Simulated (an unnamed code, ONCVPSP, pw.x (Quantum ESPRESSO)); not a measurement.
What a changed setting does to a pw.x run (bcc N)

Potential: optimised norm-conserving Vanderbilt (ONCV), ONCVPSP 4.0.1.1 (patched build), PBE; core [He], reference 2s2 2p3; waves: 2s: rc 0.85 bohr, ncon 5, nbas 10, qcut 9.2 1/bohr, 1 projector; 2p: rc 2.05 bohr, ncon 3, nbas 6, qcut 8.5 1/bohr, 2 projectors, debl 2.2 Ha; d scattering state at 0.12 Ha: rc 2.15 bohr, ncon 4, nbas 8, qcut 4.8 1/bohr, 2 projectors, debl 3.9 Ha; local part: polynomial inside 0.75 bohr (lpopt 3, dvloc0 0 Ha); core correction: Teter function, fcfact 2.5, rcfact 1.1.

The reference run (k-mesh 18³, cutoffs 90/360 Ry, Fermi–Dirac 0.01 Ry, mixing_beta 0.4, conv_thr 1e-9, no spin) gives -0.31 GPa at 7.247 Å³/atom, where all-electron LAPW gives -0.09 GPa. This run, with its own iteration cap, changes ecutwfc (ecutrho with it) to 5, a wrong or extreme entry chosen on purpose.

```
&control
  calculation='scf', prefix='x', pseudo_dir='./', outdir='./tmp', tstress=.true., disk_io='none'
/
&system
  ibrav=0, nat=1, ntyp=1, ecutwfc=5, ecutrho=20, nbnd=9,
  occupations='smearing', smearing='fd', degauss=0.01
/
&electrons
  conv_thr=1e-09, mixing_beta=0.4, electron_maxstep=70
/
ATOMIC_SPECIES
N 1.0 N.UPF
CELL_PARAMETERS angstrom
  -1.21908154 1.21908154 1.21908154
  1.21908154 -1.21908154 1.21908154
  1.21908154 1.21908154 -1.21908154
ATOMIC_POSITIONS crystal
N 0.0000 0.0000 0.0000
K_POINTS automatic
18 18 18 0 0 0
```

```bash
pw.x < N.scf.in > N.scf.out
```

How does the run end?

It stops with "memory_report: more bands than PWs!".

```
Message from routine setup:
     using ibrav=0 with symmetry is DISCOURAGED, use correct ibrav instead
     lattice parameter (alat)  =       3.9902  a.u.
     unit-cell volume          =      48.9052 (a.u.)^3
     number of electrons       =         5.00
     number of Kohn-Sham states=            9
     kinetic-energy cutoff     =       5.0000  Ry
     charge density cutoff     =      20.0000  Ry
     scf convergence threshold =      1.0E-09
     Exchange-correlation= PBE
     number of k points=   195  Fermi-Dirac smearing, width (Ry)=  0.0100
     Error in routine memory_report (1):
     more bands than PWs!
```

The run took about 0.5 s on one core of a shared host (Intel(R) Xeon(R) Platinum 8488C, 96 threads, 744 GiB, load 29).

Quantum ESPRESSO was version 7.5.
